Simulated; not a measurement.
# ThAs (rocksalt): exact exchange against the cheap answer (a further series), part 2 of 2

Aim: see how the gap and pressure of ThAs (rocksalt) move with the amount and range of exact exchange, and what each run costs.

DFT at several levels, plane waves, PAW. Earlier steps stand in the parts before.

## Step 4: revPBE0

The input, input.yaml:

```yaml
crystal:
  lattice:
    - [0.0, 2.9860014484, 2.9860014484]
    - [2.9860014484, 0.0, 2.9860014484]
    - [2.9860014484, 2.9860014484, 0.0]
  atoms:
    - { symbol: Th, position: [0.5, 0.5, 0.5] }
    - { symbol: As, position: [0.0, 0.0, 0.0] }
basis:
  ecutwfc: 420
  ecutrho_ratio: 4
kpoints:
  mp_grid: { grid: [6, 6, 6] }
hamiltonian:
  xc: revpbe0
scf:
  occupations: { method: gaussian, width: 0.05 }
  n_extra_bands: 9
output:
  forces: true
  stress: true
  eigenvalues: true
  populations: true
  hubbard: { sites: [{ species: Th, l: f }] }
  dos: { projected: true, de: 0.02 }
```

Command:

```console
$ dft run input.yaml --threads 4 --pin off --max-ram 6144MiB --backend cpu --events-out ev --progress --plain --runs-dir out
```

What it wrote:

```text
Warning: output.stress: scf.convergence.dr2_threshold = 1e-7 eV (the SCF's general default) is looser than the 2e-10 eV advised for a printed stress (1e-10 eV for each atom of the cell: 2). What an SCF threshold leaves in a stress goes as its square root, and in the free energy as the threshold itself, and one threshold admits the most on a small cell: of the crystals measured, under no hybrid functional and no lock of the moments, on runs that ended without the residual-converged pass, on stresses that held no estimate of that error, the worst erred by over 100 MPa in a component at 1e-7 eV an atom and by under 5 at 1e-10. Set scf.convergence.dr2_threshold to 2e-10 eV or tighter. The threshold is an SCF's pass mark: one that does not reach it within its budget of iterations ends unconverged, or closes short of it on a stop that the run arms, and scf.convergence.dr2_threshold's page says what that costs each kind of run
Warning: output.stress: scf.exx.energy_threshold = 1e-6 eV is looser than the 2e-8 eV advised for a stress under a hybrid functional (1e-8 eV for each atom of the cell: 2). Every SCF of the exchange loop can meet its threshold on dr2 while the loop round them stops early: no threshold on dr2 bounds what that leaves in the stress. Set scf.exx.energy_threshold to 2e-8 eV or tighter. The threshold is the loop's pass mark: a loop that does not reach it within its budget of cycles ends unconverged, and scf.exx.energy_threshold's page has the law
Warning: RAYON_NUM_THREADS=4 ignored (pool sized by the plan → 4); use --threads N
Th: projections on atomic orbitals take those of the free atom [Xe 4f14 5d10] 5f0 6s2 6p6 6d2 7s2, of charge +0.00 (hamiltonian.pseudopotentials.projection_atoms); the dataset's partial waves leave at most 9.8e-5 of an orbital's norm unspanned inside its sphere
scf.n_extra_bands = 9 over 14 filled bands (N_el = 27.0): the run solves 23 bands
Engine: dft, aarch64-unknown-linux-gnu
Pseudopotentials: kind: paw
Pseudopotential: Th, paw, valence charge 12, recommended cutoff 420 eV (normal), Th.paw
Pseudopotential: As, paw, valence charge 15, recommended cutoff 420 eV (normal), As.paw
Functional definition: revPBE0
  parameter a = 0.25
  parameter kappa = 1.245
  parameter beta = 0.06672455060314922
  exchange = (1 - a)*pbe_x(kappa = kappa, mu = beta*pi^2/3) + a*exact_x
  correlation = pbe_c(beta = beta)
Crystal: 2 atoms, lattice volume = 53.248 Å³
Basis set: ecut = 420 eV, 1037 PW (Γ), exchange–correlation on 60×60×60 points (8 copies of the dense FFT grid, shifted against one another)
Bands: 23, of which v1, the nominal top of the filled ones, is band 14 counted from 1 (13 counted from 0)
Symmetry: 48 space group operations
Space group: Fm-3m (ITA 225), of the structure as read, at distance tolerance 3.8e-5 Å
k-points: 16 of 216
Non-local potential: Th, projectors of the file, l = 0: 3, l = 1: 2, l = 2: 2, l = 3: 3
Non-local potential: As, projectors of the file, l = 0: 2, l = 1: 2, l = 2: 3, l = 3: 1
PAW form: soft (Blöchl's): semilocal exchange-correlation on the pseudo side does not see the compensation charge
PAW frozen core: Th, regenerated for the run's functional, and the local potential with it (the file was generated under x = pbe(κ = 0.804, μ = 0.2195149727645171), c = pbe(β = 0.06672455060314922))
PAW frozen core: As, regenerated for the run's functional, and the local potential with it (the file was generated under x = pbe(κ = 0.804, μ = 0.2195149727645171), c = pbe(β = 0.06672455060314922))
PAW one-centre angular grid: Th, 590 points (default); XC on 64 Gauss nodes
PAW one-centre angular grid: As, 590 points (default); XC on 64 Gauss nodes
Initial density: superposition of atomic densities (neutral atoms: chi_scale 0, normalization atom), corrected by the library's trained network
Initial wavefunctions: pseudopotential atomic-orbital guess
Functional: x = revpbe(κ = 1.245, μ = 0.2195149727645171), c = pbe(β = 0.06672455060314922), warm-up for x = 0.75 revpbe(κ = 1.245, μ = 0.2195149727645171) + 0.25 exact, c = pbe(β = 0.06672455060314922)
SCF iter   1: F=—  HF=-18109.683516 eV  |F-HF|=—  |Δ(HF+E_count)|=         —  Δρ=1.76e-3  dr2=6.45e-4  ethr=1.77e-3  ⟨swp⟩=5.2  Hψ=1541  notcnv=0
preconditioner: auto → none  [insulator: Δε(μ)=0.145 eV  Ē_g=12.084 eV  σ=0.050 eV  W_gap=0.75  n_scr=14 (ndim 8)  ℏωp=19.7 eV  f_vac=0.000  D(μ)=0.42/eV (n_scr^D=0)]
SCF iter   2: F=—  HF=-18109.684271 eV  |F-HF|=—  |Δ(HF+E_count)|=   7.55e-4  Δρ=8.63e-4  dr2=1.47e-4  ethr=2.39e-6  ⟨swp⟩=4.3  Hψ=915  notcnv=0
SCF iter   3: F=—  HF=-18109.684455 eV  |F-HF|=—  |Δ(HF+E_count)|=   1.84e-4  Δρ=2.76e-4  dr2=5.38e-5  ethr=5.45e-7  ⟨swp⟩=3.9  Hψ=814  notcnv=0
iter 4 solved again at ethr=1.38e-9 eV; its pass at ethr=1.99e-7 eV (dr2=3.72e-7 eV) is discarded
SCF iter   4: F=—  HF=-18109.684440 eV  |F-HF|=—  |Δ(HF+E_count)|=   1.51e-5  Δρ=3.32e-5  dr2=5.49e-7  ethr=1.38e-9  ⟨swp⟩=4.7  Hψ=1668  notcnv=0
eigensolver tolerance schedule calibrated: the retry pair's looser diagonalisation under-reported the residual by θ = 0.32 (0.15/decade); ethr = c·dr2/N_el runs at the constant in force after the calibration composes with the one it found (an armed cap, an earlier calibration), c = 4.5e-2
SCF iter   5: F=—  HF=-18109.684440 eV  |F-HF|=—  |Δ(HF+E_count)|=   8.50e-8  Δρ=7.11e-6  dr2=1.98e-8  ethr=9.15e-10  ⟨swp⟩=4.4  Hψ=856  notcnv=0
SCF iter   6: F=—  HF=-18109.684440 eV  |F-HF|=—  |Δ(HF+E_count)|=   5.90e-9  Δρ=2.63e-6  dr2=1.29e-9  ethr=3.29e-11  ⟨swp⟩=4.4  Hψ=809  notcnv=0
SCF iter   7: F=-18109.684440 eV  HF=-18109.684440 eV  |F-HF|=2.91e-11  |Δ(HF+E_count)|=   3.03e-9  Δρ=2.72e-7  dr2=3.02e-11  ethr=2.14e-12  ⟨swp⟩=4.4  Hψ=886  notcnv=0
SCF 1 converged in 7 iterations: F = -18109.684440 eV  dr2 = 3.02e-11
Initial density: handed on by an earlier stage of this run
Initial wavefunctions: those handed on with the density
Functional: x = 0.75 revpbe(κ = 1.245, μ = 0.2195149727645171) + 0.25 exact, c = pbe(β = 0.06672455060314922)
Frozen-core exchange: fock
iter 1 solved again at ethr=9.06e-5 eV; its pass at ethr=1.00e-1 eV (dr2=5.44e-2 eV) is discarded
SCF iter   1: F=—  HF=-18105.629929 eV  |F-HF|=—  |Δ(HF+E_count)|=         —  Δρ=9.20e-3  dr2=9.08e-2  ethr=9.06e-5  ⟨swp⟩=5.6  Hψ=2164  notcnv=0
eigensolver tolerance schedule calibrated: the retry pair's looser diagonalisation under-reported the residual by θ = 0.38 (0.13/decade); ethr = c·dr2/N_el runs at the constant in force after the calibration composes with the one it found (an armed cap, an earlier calibration), c = 4.5e-2
preconditioner: auto → none  [insulator: Δε(μ)=0.309 eV  Ē_g=9.386 eV  σ=0.050 eV  W_gap=0.67  n_scr=14 (ndim 8)  ℏωp=15.3 eV  f_vac=0.000  D(μ)=0.29/eV (n_scr^D=0)]
[... 5 lines left out ...]
SCF 2 converged in 6 iterations: F = -18105.586709 eV  dr2 = 8.48e-9
hybrid outer 1: dexx = +1.452e-2 eV, tail = 6.57e-3 eV
Frozen-core exchange: fock
[... 1 line left out ...]
preconditioner: auto → none  [insulator: Δε(μ)=0.277 eV  Ē_g=9.075 eV  σ=0.050 eV  W_gap=0.67  n_scr=14 (ndim 8)  ℏωp=15.3 eV  f_vac=0.000  D(μ)=0.29/eV (n_scr^D=0)]
[... 2 lines left out ...]
SCF iter   4: F=-18105.603875 eV  HF=-18105.603890 eV  |F-HF|=1.47e-5  |Δ(HF+E_count)|=   4.73e-4  Δρ=1.36e-4  dr2=2.06e-5  ethr=5.32e-10  ⟨swp⟩=6.1  Hψ=1608  notcnv=0
SCF 3 stopped early in 4 iterations: F = -18105.603875 eV  dr2 = 2.06e-5
hybrid outer 2: dexx = +5.604e-4 eV, tail = 1.27e-4 eV, Δε = 5.91e-2 eV (about 5.97e-3 eV left of the loop's levels)
Frozen-core exchange: fock
SCF iter   1: F=—  HF=-18105.603718 eV  |F-HF|=—  |Δ(HF+E_count)|=         —  Δρ=3.82e-5  dr2=7.01e-6  ethr=8.30e-7  ⟨swp⟩=4.6  Hψ=854  notcnv=0
preconditioner: auto → none  [insulator: Δε(μ)=0.275 eV  Ē_g=9.044 eV  σ=0.050 eV  W_gap=0.67  n_scr=14 (ndim 8)  ℏωp=15.3 eV  f_vac=0.000  D(μ)=0.29/eV (n_scr^D=0)]
SCF iter   2: F=—  HF=-18105.603718 eV  |F-HF|=—  |Δ(HF+E_count)|=   4.30e-9  Δρ=1.52e-5  dr2=6.36e-6  ethr=1.16e-9  ⟨swp⟩=4.4  Hψ=1044  notcnv=0
SCF iter   3: F=—  HF=-18105.603886 eV  |F-HF|=—  |Δ(HF+E_count)|=   1.68e-4  Δρ=2.33e-5  dr2=2.23e-7  ethr=1.04e-10  ⟨swp⟩=4.9  Hψ=1373  notcnv=0
SCF iter   4: F=—  HF=-18105.603886 eV  |F-HF|=—  |Δ(HF+E_count)|=   4.55e-8  Δρ=6.65e-6  dr2=9.58e-8  ethr=1.04e-10  ⟨swp⟩=4.6  Hψ=904  notcnv=0
SCF iter   5: F=—  HF=-18105.603886 eV  |F-HF|=—  |Δ(HF+E_count)|=   1.07e-8  Δρ=3.73e-6  dr2=7.01e-8  ethr=5.44e-11  ⟨swp⟩=3.9  Hψ=714  notcnv=0
SCF iter   6: F=—  HF=-18105.603886 eV  |F-HF|=—  |Δ(HF+E_count)|=   1.76e-9  Δρ=6.27e-7  dr2=6.43e-8  ethr=1.10e-11  ⟨swp⟩=4.1  Hψ=813  notcnv=0
SCF iter   7: F=-18105.603887 eV  HF=-18105.603887 eV  |F-HF|=3.67e-9  |Δ(HF+E_count)|=   4.52e-7  Δρ=4.90e-6  dr2=9.00e-9  ethr=1.00e-12  ⟨swp⟩=5.9  Hψ=1183  notcnv=0
SCF 4 converged in 7 iterations: F = -18105.603887 eV  dr2 = 9.00e-9
  Residual-converged pass: ⟨swp⟩=2.0  Hψ=486  notcnv=0  max |occ|·‖R‖ = 2.3e-6 eV (tolerance 2.4e-6 eV)  dr2=8.99e-9  dr2_onsite=7.42e-10  max |Δocc| = 9.5e-13
hybrid outer 3: dexx = +8.612e-7 eV, tail = 3.66e-7 eV, Δε = 7.59e-3 eV (about 3.26e-4 eV left of the loop's levels)
Frozen-core exchange: fock
SCF iter   1: F=—  HF=-18105.603887 eV  |F-HF|=—  |Δ(HF+E_count)|=         —  Δρ=5.96e-6  dr2=1.12e-8  ethr=4.94e-10  ⟨swp⟩=6.8  Hψ=984  notcnv=0
preconditioner: auto → none  [insulator: Δε(μ)=0.274 eV  Ē_g=9.044 eV  σ=0.050 eV  W_gap=0.67  n_scr=14 (ndim 8)  ℏωp=15.3 eV  f_vac=0.000  D(μ)=0.29/eV (n_scr^D=0)]
SCF iter   2: F=-18105.603887 eV  HF=-18105.603887 eV  |F-HF|=1.20e-10  |Δ(HF+E_count)|=   3.81e-9  Δρ=3.97e-7  dr2=1.98e-10  ethr=1.85e-11  ⟨swp⟩=3.6  Hψ=708  notcnv=0
SCF 5 converged in 2 iterations: F = -18105.603887 eV  dr2 = 1.98e-10
  Residual-converged pass: ⟨swp⟩=3.0  Hψ=655  notcnv=0  max |occ|·‖R‖ = 2.4e-6 eV (tolerance 2.4e-6 eV)  dr2=1.66e-10  dr2_onsite=2.09e-11  max |Δocc| = 1.8e-13
hybrid outer 4: dexx = +3.429e-10 eV, tail = 4.45e-10 eV, Δε = 1.08e-4 eV (about 3.57e-5 eV left of the loop's levels), ΔF = 3.16e-30 eV/Å (tail inf)
hybrid SCF converged: 4 outer / 19 inner (+7 warm-up), last move |dexx| = 3.43e-10 eV, tail = 4.45e-10 eV
Stability not checked: this state was not tested for a lower state beside it, because the functional holds exact exchange (a hybrid, or Hartree-Fock), whose exchange loop this test does not read (fock_operator; see scf.lower_state_search)
Free energy (F): -18105.603887 eV
Frozen-core exchange: fock
Harris-Foulkes:  -18105.603887 eV  (|F-HF|=1.20e-10)
Internal energy: -18105.603530 eV  (E = F + TS)
E sigma→0 (E₀):  -18105.603708 eV
Entropy (-TS):   -0.000357 eV (-0.179 meV/atom)
Fermi energy:    14.348030 eV
--- Per-component energies (eV) ---
  E_band       = -270.712378
  E_kinetic    = 328.060412
  E_local      = -2135.996713  (includes V_loc(G=0)·N_el)
  E_nonlocal   = -517.565535
  E_hartree    = 1097.084973
  E_xc         = -361.130307
  E_vxc        = -200.122505  (∫ρ·V_xc dr)
  E_exx        = -95.025632  (= α·E_x^exact, valence–valence)
  E_paw        = -13907.227180  (= ΣΔE_a)
  E_vpaw       = 250.793466  (= ΣTr[D̂ρ^β])
  E_aug_tail   = 0.000008  (compensation charges beyond the density's cutoff)
  E_ewald      = -2512.604234
  E_core_change = -1.199321  (= ΣΔE_core)
  E_smearing   = -0.000357  (= −TS)
  E_closure    = -0.000000  (closes the sum)
  Σ components = -18105.603887   (vs F -18105.603887, Δ=-3.64e-12)
--- Forces (eV/Å), atoms counted from 1 ---
  atom   1  Th     0.00000000     0.00000000     0.00000000
  atom   2  As    -0.00000000    -0.00000000     0.00000000
  max |Σ_I F_I| component: 4.86e-30 eV/Å
--- Stress (GPa, compression-positive) ---
        1.621669       0.000000      -0.000000
        0.000000       1.621669      -0.000000
       -0.000000      -0.000000       1.621669
  P = ⅓ Tr σ = 1.6217 GPa (16.217 kbar)
--- Band table (eV; the first three rows and the last of 16) ---
  k-point 0: bands = ["-29.2194", "-25.2839", "-25.2839", "-25.2693", "-25.2693", "-25.2693", "-5.7402", "-5.7402", "-5.7402", "0.4855", "11.8498", "11.8498", "11.8498", "14.3633", "14.3633", "14.3633", "15.8201", "15.8201", "16.2122", "17.0216", "18.1619", "18.1619", "18.1619"]
  k-point 1: bands = ["-29.2096", "-25.2840", "-25.2840", "-25.2692", "-25.2691", "-25.2691", "-6.0335", "-5.7514", "-5.7514", "1.0367", "10.3636", "11.0248", "11.0248", "14.0892", "14.9685", "14.9685", "16.6923", "16.6923", "17.0538", "18.1727", "18.1909", "18.1909", "18.2718"]
  k-point 2: bands = ["-29.1910", "-25.2842", "-25.2842", "-25.2690", "-25.2688", "-25.2688", "-6.5357", "-5.7767", "-5.7767", "2.1606", "8.3970", "9.9902", "9.9902", "14.9739", "16.0769", "16.0769", "17.5130", "17.5130", "17.8174", "18.1944", "18.2093", "18.2093", "19.0286"]
  k-point 15: bands = ["-29.1720", "-25.2837", "-25.2787", "-25.2693", "-25.2685", "-25.2681", "-6.3612", "-6.1407", "-6.0852", "1.5713", "9.9194", "10.6915", "10.7218", "13.6060", "16.3742", "17.3639", "17.5086", "17.5118", "17.6449", "17.9744", "18.8578", "19.0254", "19.2288"]
--- Löwdin populations: 2 sites ---
  site symbol       q [e]
     0     Th     11.6518
     1     As     15.2942
  spilling = 0.002001 (of n_electrons = 27.000000)
--- Occupation matrices: 1 shell (Löwdin-built; ε = 2.00e-2, provisional) ---
  Th0 f_5F: site group Oh (m-3m)
  Th0 f_5F -      Tr n = 0.2249  λ = 0.018 0.023 0.023 0.023 0.046 0.046 0.046  [4× z(x2-y2) 0.25 (T2u 0.75) T2u(0.75) | 3× z3 0.33 (T1u 1.00) T1u(1.00)]
  Tr n, λ and their labels are of the run-group-symmetrised matrices; stabiliser: 96 of 96 elements of G0×{1,Θ} (closed), max defect 2.0e-16 at τ = 4.2e-3
```

Run time: 27 s. Hardware: 4 threads of Arm Neoverse V1, shared host; peak memory 1.9 GiB.

Result: volume 26.624 Å³/atom, pressure 1.62 GPa, metallic.

States per cell in windows of 1 eV (zero at the Fermi level), total and by projection:

```tsv
from	to	total	Th 5f	Th 6d	As 4p
-7	-6	0.20	0.00	0.06	0.10
-6	-5	1.20	0.03	0.30	0.63
-5	-4	1.78	0.05	0.58	1.02
-4	-3	2.69	0.14	0.82	1.58
-3	-2	0.17	0.02	0.04	0.09
-2	-1	0.31	0.05	0.19	0.06
-1	0	0.66	0.15	0.39	0.08
0	1	1.04	0.33	0.55	0.08
1	2	1.23	0.52	0.58	0.03
2	3	4.12	2.88	0.92	0.05
```

The projection uses the shells of the potentials' files: it has no valence p orbitals on Th, so such weight is missing from the shares.

## Step 5: All levels side by side

The summary covers parts 1 to 2.

| level | exact exchange | gap on the mesh (eV) | change of gap (eV) | pressure (GPa) | wall time | CPU time |
| --- | --- | --- | --- | --- | --- | --- |
| PBE (earlier series) | 0.00 | metal | 0 | 2.0 | 0.71 s | 1.9 s |
| PBE0 form (fraction 0.15) | 0.15 | metal | 0 | 1.2 | 22 s | 76 s |
| HSE06 | 0.25 | metal | 0 | 0.7 | 23 s | 79 s |
| revPBE0 | 0.25 | metal | 0 | 1.6 | 27 s | 94 s |

Changes count from PBE. Times are on 4 threads of Arm Neoverse V1, shared host; the hybrid runs also made densities of states.

Every hybrid shown leaves the cell metallic on this mesh. The pressure spans 0.7 to 2.0 GPa, negative where a level wants a smaller cell on this coarse mesh, whose own error is in all of them. «metal» means no gap on the mesh; bands that overlap can still move apart without opening one. The median run with exact exchange took 40 times the CPU time of the cheap one. Gaps are over this coarse mesh alone, and total energies of different levels can't be compared. Spin–orbit coupling is left out, though the cell holds Th; in elements this heavy it can shift levels and gaps by tenths of an eV. The program warned that the SCF threshold is loose for the stress of this hybrid run. For a metal under a hybrid functional this mesh is coarse.
